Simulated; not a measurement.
Theory: DFT PBE, scalar-relativistic, plane waves, PAW. All cells share a 420 eV cutoff and Γ-centred k meshes spaced at most about 0.3 Å⁻¹ (about 0.25 or finer for metals, 2π included). No spin polarisation.

These are static total energies at zero pressure.

Compare these two cells of WBr4Cl2, each relaxed at this level.

A. Space group I-42m (No. 121), tetragonal, a = 7.240 Å, c = 12.712 Å. W has 4 Br at 2.31 Å; Br has 1 W at 2.31 Å and 2 Cl at 3.20 Å; Cl is surrounded by 4 Br at 3.20 Å (long contacts).

B. Space group Cmmm (No. 65), orthorhombic, a = 12.349 Å, b = 13.132 Å, c = 3.309 Å. W has 2 Br at 2.40 Å and 4 Br at 2.56 Å; Br on a site of symmetry m2m has 1 W at 2.40 Å, 2 Br at 3.31 Å, 4 Br at 3.51 Å and 4 Cl at 3.61 Å; around Br on a site of symmetry 2mm lie 2 W at 2.56 Å, 2 Br at 3.31 Å and 2 Cl at 3.47 Å; Cl has 2 Cl at 3.31 Å and 6 Br at 3.47–3.61 Å (long contacts).

Task: Which form is favoured at zero pressure, and by what margin per atom?

Result: A is lower, by 93 meV/atom. A has space group I-42m (No. 121), 47.6 Å³/atom and a gap of 0.45 eV on its mesh; B has space group Cmmm (No. 65), 38.3 Å³/atom and no gap. Counting Br or Cl atoms around W (for each partner element, those within 1.25 times its shortest distance or 1.15 times the sum of covalent radii, where it is the nearest in units of that sum or under 1.3), A has W 4 and B has W 6. Both come from invented guesses. The lowest form computed isn't among them: it has space group P1 (No. 1), 38.0 Å³/atom and lies 0.39 eV/atom below the best shown.

Weakly bound directions are ill-defined at this level, which has no dispersion term (I-42m, Cmmm), and this can change margins and order among such cells. Spin–orbit coupling, which can matter for W, is left out. Kohn–Sham gaps at this level usually fall short of measured ones. The zero gap of Cmmm may come from the functional, which often closes small gaps. Cells relaxed within their symmetry can be saddle points. Some structure types and database cells were kept out of the candidates from the start, so a known form may be missing.
